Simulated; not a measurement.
# Al4Sb3P (ordering on zincblende) by several functionals

All numbers come from an electronic-structure code. These are computed values for a non-magnetic cell that may be hypothetical; none is a measurement.

Structure: Al4Sb3P as one 8-atom ordering (R3m) on the zincblende lattice, at its r2SCAN minimum. The symmetry is R3m (No. 160, trigonal); conventional cell a = 4.246 Å, c = 41.658 Å, 27.10 Å³ an atom. Around P lie 4 Al at 2.38–2.54 Å; around Sb lie 4 Al at 2.63–2.67 Å; around Sb lie 4 Al at 2.63–2.66 Å; around Al lie 3 P at 2.54 Å and 1 Sb at 2.67 Å; around Al lie 4 Sb at 2.63–2.66 Å; around Al lie 1 P at 2.38 Å and 3 Sb at 2.63 Å.

```xyz
8
Lattice="2.1230 1.2257 13.8860 -2.1230 1.2257 13.8860 0.0000 -2.4514 13.8860" Properties=species:S:1:pos:R:3 pbc="T T T"
P     0.0000    0.0000    0.0025
Sb    0.0000    0.0000   31.0922
Sb    0.0000    0.0000   20.8211
Sb    0.0000    0.0000   10.5489
Al    0.0000    0.0000   28.4260
Al    0.0000    0.0000   18.1571
Al    0.0000    0.0000    7.8867
Al    0.0000    0.0000   39.2827
```

Relaxed lattice by functional, symmetry kept:
```tsv
functional	k mesh	a (Å)	c (Å)	volume (Å³/atom)
PBE	6×6×6	4.277	41.938	27.68
r2SCAN	6×6×6	4.246	41.658	27.10
```

Band edges at fixed r2SCAN geometry:
```tsv
level	k mesh	gap (eV)	kind	edges	least direct gap (eV)	rough cost
PBE	8×8×8	0.34	direct	Γ	0.34	80 core-seconds
PBE+SOC	8×8×8	0.14	direct	Γ	0.14	8 core-minutes
r2SCAN	8×8×8	0.71	direct	Γ	0.71	110 core-seconds
HSE06	4×4×4	0.98	direct	Γ	0.98	13 core-minutes
PBE0	4×4×4	1.62	direct	Γ	1.62	12 core-minutes
```
PBE, PBE+SOC: smearing of 0.02 eV; the others have fixed occupations.
Wave cutoffs: 420 eV, 500 eV (r2SCAN).
Costs come from shared machines and give only the order; PBE's includes the band path. The runs had 4 threads of Arm Neoverse V2, on a shared host.

The HSE06 gap is direct at Γ: 0.98 eV. Spin-orbit coupling changes the PBE gap by -0.20 eV, to 0.14 eV. With so small a gap spin-orbit coupling can invert the bands, which the size of the gap doesn't show: the edges may have crossed and parted again.

r2SCAN covers 58 % of the step from PBE to HSE06, while HSE06 needs about 7 times r2SCAN's cost (on a coarser mesh). For gaps to 0.1 eV, spin-orbit coupling (up to 0.20 eV here) has to be included. Among these functionals the gap stays direct.

Only the levels marked +SOC include spin-orbit coupling.
